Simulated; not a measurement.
Theory: DFT PBE, scalar-relativistic, plane waves, PAW. All cells share a 420 eV cutoff and Γ-centred k meshes spaced at most about 0.3 Å⁻¹ (about 0.25 or finer for metals, 2π included). No spin polarisation.

All energies are static (0 K, no zero-point motion).

Compare these two cells of HfH₂F₂, each relaxed at this level.

1.

```xyz
5
Lattice="3.2377 0.0000 0.0000 -1.6188 2.8039 0.0000 0.0000 0.0000 6.1931" Properties=species:S:1:pos:R:3 pbc="T T T"
Hf    0.0000    0.0000    0.0000
H     1.6188    0.9346    5.6409
H     0.0000    1.8693    0.5522
F     0.0000    1.8693    4.6179
F     1.6188    0.9346    1.5752
```

2.

```xyz
5
Lattice="-1.6809 2.2961 3.3681 1.6809 -2.2961 3.3681 1.6809 2.2961 -3.3681" Properties=species:S:1:pos:R:3 pbc="T T T"
Hf    0.0000    0.0000    0.0000
H     0.0000    2.2961    2.4587
H     1.6809    0.0000    0.9094
F     0.0000    0.0000    4.5846
F     0.0000    0.0000    2.1516
```

Question: Which is lower in energy, and by how much?

Answer: Cell 1 is lower, by 0.39 eV/atom. Cell 1 has space group P-3m1 (No. 164), 11.2 Å³/atom and a gap of 1.86 eV on its mesh; cell 2 has space group Immm (No. 71), 10.4 Å³/atom and no gap. Counting F or H atoms around Hf (for each partner element, those within 1.25 times its shortest distance or 1.15 times the sum of covalent radii, where it is the nearest in units of that sum or under 1.3), cell 1 has Hf 12 and cell 2 has Hf 6. In cell 1, Hf has 6 H at 1.95 Å and 6 F at 2.44 Å; H is surrounded by 3 Hf at 1.95 Å, 4 F at 2.13 Å and 3 H at 2.17 Å; F is surrounded by 4 H at 2.13 Å and 3 Hf at 2.44 Å. In cell 2, Hf has 4 H at 1.91 Å and 2 F at 2.15 Å; around H lie 1 H at 1.82 Å, 2 Hf at 1.91 Å, 2 F at 2.09 Å and 2 F at 2.32 Å; F is surrounded by 2 H at 2.09 Å, 1 Hf at 2.15 Å, 2 H at 2.32 Å and 1 F at 2.43 Å. Both come from invented guesses. The lowest form computed isn't among them: it has space group Cmmm (No. 65), 10.0 Å³/atom and lies 118 meV/atom below the best shown.

No dispersion correction is applied, so the spacing and binding between layers, chains or molecules are poorly described (P-3m1), and this can change margins and order among such cells. Spin–orbit coupling, which can matter for Hf, is left out. Kohn–Sham gaps at this level usually fall short of measured ones. With hydrogen, zero-point motion can shift such differences by 10 meV/atom or more. Cells relaxed within their symmetry can be saddle points. Some candidate types were left out of the draw beforehand, so a known form may be missing.
